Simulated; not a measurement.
## Property card for As₂Se₃

Level of theory: DFT PBE, scalar-relativistic, plane waves, PAW.

Settings: cutoff 420 eV, Γ-centred mesh 12×12×4 on the computed 5-atom cell, Gaussian smearing of 0.02 eV; no spin polarisation.

The structure is relaxed at this level of theory with its symmetry kept, and needn't be the ground state of this composition.

Space group P-3m1 (No. 164), trigonal, a = 3.809 Å, c = 10.211 Å. As has 3 Se at 2.64 Å and 3 Se at 2.82 Å; around Se on a site of symmetry -3m lie 6 As at 2.82 Å; Se on a site of symmetry 3m is surrounded by 3 As at 2.64 Å.

```json
{"Volume per atom": "25.66 Å³", "Formation energy from the elements' standard states (uncorrected)": "-0.112 eV/atom", "Kohn–Sham band gap": "0.54 eV", "Orbital (Löwdin) character of the top 1 eV of the valence band": "Se 4p 83 %, As 4s 11 %", "Orbital (Löwdin) character of the lowest 1 eV of the conduction band": "As 4p 57 %, Se 4p 32 %, unprojected 4 %", "Bader charge by site (e)": "As (2 in the cell) 0.59, Se (1 in the cell) -0.49, Se (2 in the cell) -0.35"}
```

The cell holds layers, chains or molecules and no dispersion correction was added, so their binding is poorly described.

The cell was found from a structure generator's guess, not taken from experiment. Kohn–Sham gaps at this level usually fall short of measured ones. Löwdin shares on free-atom orbitals overweight diffuse shells in the empty bands.

Wall-clock times with 5 atoms in the input, where recorded: PBE cell relaxation, 4.2 min; PBE single point, 4.2 min. They ran on one thread of Arm Neoverse N1. Launch command: `dft run input.yaml --threads 1 --pin off --max-ram 2560MiB --backend cpu --events-out ev --progress --plain --runs-dir out`. This isn't a like-for-like benchmark. The hosts were shared, so the times are rough. The program was a development build.
